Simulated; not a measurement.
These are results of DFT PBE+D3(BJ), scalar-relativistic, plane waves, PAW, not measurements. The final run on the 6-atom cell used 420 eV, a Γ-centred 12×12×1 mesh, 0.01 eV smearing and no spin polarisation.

Energies over the elements count from the elements' standard structures at the same level, with no fitted energy shifts.

Problem. Give a relaxed trial structure of a two-dimensional narrow-gap semiconductor with formula ZrSe₂, with a gap near 0.3 eV, a formation energy near −1.27 eV/atom and about 2.0 Å² per atom, in a cell of 6 atoms.

Solution. ZrSe₂, layer group p-3m1 (No. 72). The sheet is periodic along a and b; c holds vacuum. Zr at height 1.60 Å has 6 Se at 2.69 Å; Se at height 3.19 Å has 3 Zr at 2.69 Å; Se at height 0.00 Å has 3 Zr at 2.69 Å.

```yaml
crystal:
  periodic: [true, true, false]
  lattice:
    - [3.74891, 0.00000, 0.00000]
    - [-1.87445, 3.24665, 0.00000]
    - [0.00000, 0.00000, 42.44621]
  atoms:
    - { symbol: Zr, position: [0.00000, 0.00000, 0.20461] }
    - { symbol: Zr, position: [0.66667, 0.33333, 0.36081] }
    - { symbol: Se, position: [0.33333, 0.66667, 0.24207] }
    - { symbol: Se, position: [0.66667, 0.33333, 0.16699] }
    - { symbol: Se, position: [0.33333, 0.66667, 0.32336] }
    - { symbol: Se, position: [0.00000, 0.00000, 0.39844] }
```

The area per atom is 2.03 Å² and the thickness between the outermost nuclei is 9.82 Å. The formation energy is −1.266 eV/atom. The gap on the 12×12×1 mesh of the 6-atom cell is 0.27 eV.

The cell was found from a structure generator's guess, not taken from experiment. The answer needn't be unique; the calculation gave this one.

Kohn–Sham gaps at this level usually fall short of measured ones. Small gaps are read on the mesh alone, and bands can cross between its points. A structure relaxed within its symmetry needn't be a true minimum.

Wall-clock times with 6 atoms in the input, where recorded: PBE+D3(BJ) single point, 25 s; PBE+D3(BJ) cell relaxation (2 runs), 2.7 to 6 min each. They ran on one thread of Intel Xeon at 2.5 GHz (Skylake/Cascade Lake). Launch command: `dft run input.yaml --threads 1 --pin off --max-ram 2560MiB --backend cpu --events-out ev --progress --plain --runs-dir out`. The times give a sense of scale, and aren't a controlled comparison. The hosts were shared, so the times are rough. The program was a development build.
